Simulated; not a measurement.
**Structure optimisation: cobalt, fcc**

Method: DFT, r2SCAN, plane waves (500 eV) with PAW, scalar-relativistic. The PAW files were generated under PBE, with cores re-solved for the functional.

k-point mesh 12×12×9, Fermi-Dirac smearing 0.05 eV, starting moments 1.70, -1.70 μB. Cell and atoms relax.

Starting structure:

```yaml
crystal:
  lattice:
    - [2.50189, 0.00000, 0.00000]
    - [0.00000, 2.50189, 0.00000]
    - [0.00000, 0.00000, 3.53820]
  atoms:
    - { symbol: Co, position: [0.00000, 0.00000, 0.00000] }
    - { symbol: Co, position: [0.50000, 0.50000, 0.50000] }
```

What cell does the relaxation end in?

I4/mmm (spin ignored) with a = 2.368 Å, c = 3.949 Å (c/a = 1.668); 11.07 Å³ per atom against 11.07 at the start (0.0 %).

The cell has left the fcc structure type; it ends in I4/mmm.

How much energy does the relaxation gain?

46.9 meV per atom.

Path of the relaxation (the plane waves are chosen anew near the end, which can shift the energy a little):

```
step  E − E(final) (meV/atom)  V (Å³/atom)  P (GPa)  max force (eV/Å)
   0                    46.95       11.074    -0.91             0.000
   1                    38.98       11.045    -0.26             0.000
   2                    31.91       11.208    -2.40             0.000
   3                    30.59       11.094    -0.78             0.000
   4                    30.35       11.042    -0.01             0.000
   5                    30.81       11.042    -2.00             0.000
   6                    13.64       10.998    -0.56             0.000
   7                     0.27       11.114    -0.60             0.000
   8                     0.16       11.036     0.60             0.000
   9                     0.13       11.071     0.00             0.000
  10                     0.00       11.071     0.01             0.000
```

Which magnetic state does it end in?

antiferromagnetic, largest moment 1.87 μB in the atomic sphere; moments 1.87, -1.87 μB.

The r2SCAN relaxation behind this (2 atoms in its input) took 7 min (wall time) on one thread of Intel Xeon Platinum 8259CL (Skylake/Cascade Lake). The command was `dft run input.yaml --threads 1 --pin off --max-ram 3584MiB --backend cpu --events-out ev --progress --plain --runs-dir out`. The host was shared, so the time is rough. The program was a development build.
